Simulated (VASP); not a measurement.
Crystal: LiAl3.

```
CELL_PARAMETERS angstrom
0.00000 4.18567 4.18567
4.18567 0.00000 4.18567
4.18567 4.18567 0.00000
ATOMIC_POSITIONS crystal
Li 0.00000 0.00000 0.00000
Li 0.50000 0.50000 0.50000
Al 0.25773 0.74227 0.74227
Al 0.74227 0.25773 0.25773
Al 0.74227 0.25773 0.74227
Al 0.25773 0.74227 0.25773
Al 0.74227 0.74227 0.25773
Al 0.25773 0.25773 0.74227
```

The cell was built by a generator and needn't be a form met in nature.

The cell isn't the ideal one: random cell by space group and Wyckoff sites (Fm-3m, No. 225).

```yaml
Program: VASP 6.6.1
Task: relaxation of cell and atoms
Functional: PBE
Potentials_or_basis: VASP PAW PBE potentials, release 64 (Li_sv, Al)
Cutoff: 600 eV
k_mesh: 4 × 4 × 4
Occupations: gaussian, width 0.1 eV
Spin: no spin polarisation
```

At the start: pressure 10.6 GPa; volume 18.33 Å³/atom.

Task: How do energy, volume and symmetry change on relaxing?

Result: Over 7 steps the energy falls by 147.2 meV/atom and the volume is 22.89 Å³/atom (+24.9 %); space group Pm-3m (No. 221, to 0.05 Å).

The path:
```tsv
step	energy change (eV)	largest force (eV/Å)	pressure (GPa)	volume (Å³)
1	0.0000	1.2644	10.61	146.66
2	-1.1333	0.0465	1.54	173.96
3	-1.1706	0.1589	0.10	182.91
4	-1.1714	0.1390	0.24	181.93
5	-1.1712	0.1231	0.35	181.18
6	-1.1765	0.0490	0.19	182.28
7	-1.1778	0.0085	0.06	183.15
```

Final structure:
```
CELL_PARAMETERS angstrom
0.00000 4.50741 4.50741
4.50741 0.00000 4.50741
4.50741 4.50741 0.00000
ATOMIC_POSITIONS crystal
Li 0.00000 0.00000 0.00000
Li 0.50000 0.50000 0.50000
Al 0.25009 0.74991 0.74991
Al 0.74991 0.25009 0.25009
Al 0.74991 0.25009 0.74991
Al 0.25009 0.74991 0.25009
Al 0.74991 0.74991 0.25009
Al 0.25009 0.25009 0.74991
```

Caveat: the cutoff is under 1.25 times the usual one of these potentials, so pressure, stress and relaxed cells hold a basis-set (Pulay) error; the volume moved by over 15 % at a fixed basis, so the end points are rough.

Time and hardware: the PBE cell relaxation behind this (8 atoms in its input) took 1.7 min of wall time on one MPI rank of AMD EPYC 9R45 (Zen 5). The command was `mpirun -np 1 vasp_std > vasp.out`. The host was shared with other jobs, which can slow a run.
